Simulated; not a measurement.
Crystal: CuO.

```
Cu O
1.0
     3.42205    0.00000    0.00000
     0.00000    3.42205    0.00000
     0.00000    0.00000    4.26046
Cu O
2 2
Cartesian
  0.0000 1.7110 0.0000
  1.7110 0.0000 2.1302
  0.0000 0.0000 1.0651
  0.0000 0.0000 3.1953
```

Measurements of this composition are mostly on another form, of space group No. 15.

Base run:

```yaml
Program: an electronic-structure code
Functional: PBE
Potentials_or_basis: built-in PAW
Cutoff: "420 eV (not typed: the program's choice for these potentials)"
k_mesh: 8 × 8 × 6
Occupations: fermi-dirac, width 0.05 eV
Spin: no spin polarisation
Hubbard_terms: Cu d U = 5 eV
```

Its results: band gap on the k mesh none (metal or under the smearing width); pressure 0.1 GPa.

Task: The run is repeated on the same cell with these changes: hubbard terms from Cu d U = 5 eV to none; hubbard projectors from ortho-atomic (the default) to none. What comes out?

Result: Band gap on the k mesh none (metal or under the smearing width); pressure -2.8 GPa.

Caveats: the run has no spin polarisation; U without spin polarisation on a metal has little footing (some runs); semilocal functionals often make such compounds metallic where correlation or magnetic order opens a gap, which also shifts bond lengths (some runs).

Wall time of the runs with 4 atoms in the input: PBE band structure, 8.3 s; PBE+U band structure, 11 s. They ran on 2 threads of Intel Xeon Platinum 8259CL (Skylake/Cascade Lake). This isn't a like-for-like benchmark. The hosts were shared, and the program was a development build.
